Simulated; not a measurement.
input.yaml

```yaml
crystal:
  lattice:
    - [2.63267185, 0.0, 0.0]
    - [-1.316335925, 2.2799607019, 0.0]
    - [0.0, 0.0, 8.6004885678]
  atoms:
    - { symbol: Ir, position: [0.0, 0.0, 0.0] }
    - { symbol: Ir, position: [0.0, 0.0, 0.5] }
    - { symbol: Ir, position: [0.3333333333, 0.6666666667, 0.25] }
    - { symbol: Ir, position: [0.6666666667, 0.3333333333, 0.75] }
hamiltonian:
  xc: revpbe
  pseudopotentials:
    kind: paw
    paw:
      Ir: "pseudopotentials/Ir.paw"
basis:
  ecutwfc: 420
  fft_grid_basis: typed
kpoints:
  mp_grid: { grid: [15, 15, 4], shift: [0, 0, 0] }
magnetization:
  spin_polarized: false
scf:
  occupations: { method: fermi_dirac, width: 0.1 }
  lower_state_search: "off"
output:
  stress: true
```

Terminal output

```
Engine: dft, aarch64-unknown-linux-gnu
Pseudopotentials: kind: paw
Pseudopotential: Ir, paw, valence charge 17, recommended cutoff 420 eV (normal) 
Functional definition: revPBE
  parameter kappa = 1.245
  parameter beta = 0.06672455060314922
  exchange = pbe_x(kappa = kappa, mu = beta*pi^2/3)
  correlation = pbe_c(beta = beta)
Crystal: 4 atoms, lattice volume = 51.623 Å³
Basis set: ecut = 420 eV, 1019 PW (Γ)
Bands: 41, of which v1, the nominal top of the filled ones, is band 34 counted from 1 (33 counted from 0)
Symmetry: 24 space group operations
Space group: P63/mmc (ITA 194), of the structure as read, at distance tolerance 3.7e-5 Å
k-points: 81 of 900
Non-local potential: Ir, projectors of the file, l = 0: 3, l = 1: 2, l = 2: 2, l = 3: 1
PAW form: soft (Blöchl's): semilocal exchange-correlation on the pseudo side does not see the compensation charge
PAW frozen core: Ir, regenerated for the run's functional, and the local potential with it (the file was generated under x = pbe(κ = 0.804, μ = 0.2195149727645171), c = pbe(β = 0.06672455060314922))
PAW one-centre angular grid: Ir, 590 points (default); XC on 64 Gauss nodes
Initial density: superposition of atomic densities (neutral atoms: chi_scale 0, normalization atom), corrected by the library's trained network
Initial wavefunctions: pseudopotential atomic-orbital guess
Functional: x = revpbe(κ = 1.245, μ = 0.2195149727645171), c = pbe(β = 0.06672455060314922)
SCF iter   1: F=—  HF=-47778.323358 eV  |F-HF|=—  |Δ(HF+E_count)|=         —  Δρ=7.75e-3  dr2=7.63e-3  ethr=1.77e-3  ⟨swp⟩=6.0  Hψ=11720  notcnv=0  defer=6
SCF iter   2: F=—  HF=-47778.326313 eV  |F-HF|=—  |Δ(HF+E_count)|=   2.96e-3  Δρ=4.39e-3  dr2=2.49e-3  ethr=1.12e-5  ⟨swp⟩=2.0  Hψ=4787  notcnv=0  defer=6
SCF iter   3: F=—  HF=-47778.327724 eV  |F-HF|=—  |Δ(HF+E_count)|=   1.41e-3  Δρ=3.56e-4  dr2=3.48e-5  ethr=3.67e-6  ⟨swp⟩=2.1  Hψ=4539  notcnv=0  defer=6
SCF iter   4: F=—  HF=-47778.327733 eV  |F-HF|=—  |Δ(HF+E_count)|=   9.29e-6  Δρ=6.10e-5  dr2=2.05e-6  ethr=5.11e-8  ⟨swp⟩=2.0  Hψ=4681  notcnv=0  defer=6
SCF iter   5: F=—  HF=-47778.327733 eV  |F-HF|=—  |Δ(HF+E_count)|=   1.75e-8  Δρ=1.80e-5  dr2=2.55e-7  ethr=3.02e-9  ⟨swp⟩=2.1  Hψ=5168  notcnv=0  defer=6
SCF iter   6: F=-47778.327733 eV  HF=-47778.327733 eV  |F-HF|=7.73e-9  |Δ(HF+E_count)|=   4.44e-8  Δρ=3.44e-6  dr2=1.05e-8  ethr=1.47e-10  ⟨swp⟩=4.0  Hψ=10692  notcnv=0
SCF 1 converged in 6 iterations: F = -47778.327733 eV  dr2 = 1.05e-8
SCF converged after 6 iterations
Free energy (F): -47778.327733 eV
Harris-Foulkes:  -47778.327733 eV  (|F-HF|=7.73e-9)
Internal energy: -47778.223261 eV  (E = F + TS)
E sigma→0 (E₀):  -47778.275497 eV
Entropy (-TS):   -0.104472 eV (-26.118 meV/atom)
Fermi energy:    29.019641 eV
--- Per-component energies (eV) ---
  E_band       = -143.885721
  E_kinetic    = 2514.259659
  E_local      = -3830.579734  (includes V_loc(G=0)·N_el)
  E_nonlocal   = 289.815739
  E_hartree    = 1510.698302
  E_xc         = -1080.538365
  E_vxc        = -1211.095917  (∫ρ·V_xc dr)
  E_paw        = -36933.570063  (= ΣΔE_a)
  E_vpaw       = -927.681438  (= ΣTr[D̂ρ^β])
  E_aug_tail   = 0.000282  (compensation charges beyond the density's cutoff)
  E_ewald      = -10248.216301
  E_core_change = -0.092779  (= ΣΔE_core)
  E_smearing   = -0.104472  (= −TS)
  E_closure    = 0.000000  (closes the sum)
  Σ components = -47778.327733   (vs F -47778.327733, Δ=0.00e0)
--- Stress (GPa, compression-positive) ---
       58.616337      -0.000000       0.000000
        0.000000      58.616337       0.000000
        0.000000       0.000000      59.075378
  P = ⅓ Tr σ = 58.7694 GPa (587.694 kbar)
```

Run time: the revPBE equation of state behind this (4 atoms in its input) needed 5.9 s on 2 threads (processor not recorded). The program was a development build.
